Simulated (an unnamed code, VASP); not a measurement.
# Two plane-wave programs on PtS

```xyz
2
Lattice="0.0000 2.7074 2.7074 2.7074 0.0000 2.7074 2.7074 2.7074 0.0000" Properties=species:S:1:pos:R:3 pbc="T T T"
Pt    0.0000    0.0000    0.0000
S     1.3537    1.3537    1.3537
```

Alike in both runs: functional PBE; k mesh 12 × 12 × 12; occupations fermi-dirac, width 0.03 eV; no spin polarisation.

The unnamed code relaxed the structure, and its values are those at the end. VASP's run is a single point on that final structure, the one shown.

```csv
,VASP,unnamed code
version,VASP 6.6.1,unnamed code
potentials or method,"VASP PAW PBE potentials, release 64 (Pt, S)","PAW with the unnamed code's default frozen-core files, scalar-relativistic"
plane-wave cutoff (eV),520,420
valence electrons in the cell,16,24
```

```csv
,VASP,unnamed code,unnamed code less VASP
pressure (GPa),-0.1,0.0,+0.16
```

The functional is the same, so the differences come from potentials, cutoffs and numerics. The two sets of potentials don't hold the same shells in valence.

Spin-orbit coupling is left out, which matters for the levels of Pt.
